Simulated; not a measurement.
Runs of the program on NiO. It takes space group P-6m2 (No. 187, hexagonal). Conventional cell: a = 2.783 Å, b = 2.783 Å, c = 2.716 Å, α = 90.00°, β = 90.00°, γ = 120.00°. Ni (site symmetry -6m2) is surrounded by 6 O at 2.10 Å. Around O (site symmetry -6m2) lie 6 Ni at 2.10 Å. Measurements of this composition are mostly on another form, of space group No. 225.

| level | spin | U | fixed moment (μB) | cutoff (eV) | gap on the mesh (eV) | pressure (GPa) | moment (μB) | largest force (eV/Å) |
| --- | --- | --- | --- | --- | --- | --- | --- | --- |
| r2SCAN+U | collinear, ferromagnetic start | Ni d U = 3 eV | - | 500 | 1.96 | 9.6 | 2.00 | 1.24 |
| LDA+U | collinear, program default start | Ni d U = 7 eV | - | 420 | 1.35 | -1.5 | 2.00 | (a) |
| r2SCAN+U | collinear, ferromagnetic start | Ni d U = 3 eV | 3 | 500 | - | 34.4 | 3.00 | 0.02 |
| r2SCAN+U | collinear, ferromagnetic start | Ni d U = 2 eV | 4 | 500 | - | 54.1 | 4.00 | 0.33 |
| r2SCAN+U | collinear, program default start | Ni d U = 3 eV | - | 500 | 1.96 | 9.6 | 2.00 | 1.24 |

Alike in all rows: task single point; potentials or basis built-in PAW; cell as given; k mesh 8 × 8 × 7; smearing gaussian 0.05 eV.

Fill in the values left out.

(a) 0.50.

Caveats: the magnetic or orbital state may not be the lowest; a cell with one magnetic atom can't hold antiferromagnetic order, which such compounds often take; the PAW data sets come from PBE, with cores solved anew for the run's functional, which leaves a small shift of forces and pressure; odd divisions of the mesh miss points on the zone boundary, where band edges often lie, so the gap on the mesh can be too wide (some runs); forces of over 1 eV/Å show positions far from the minimum, so gaps and moduli don't describe the material at rest (some runs); the pressure on the cell as given is tens of GPa (some runs); the total moment is fixed, so each spin has its own Fermi level (some runs).

A k mesh can miss the band edges.

Wall time of the runs with 2 atoms in the input: LDA+U single point, 21 s; r2SCAN+U single point (4 runs), 41 s to 3.6 min each. They ran on 2 threads of Arm Neoverse V2. Launch command: `dft run input.yaml --threads 2 --pin off --max-ram 5632MiB --backend cpu --events-out ev --progress --plain --runs-dir out`. Each time covers all that its run computed. The hosts were shared with other jobs. The program was a development build.
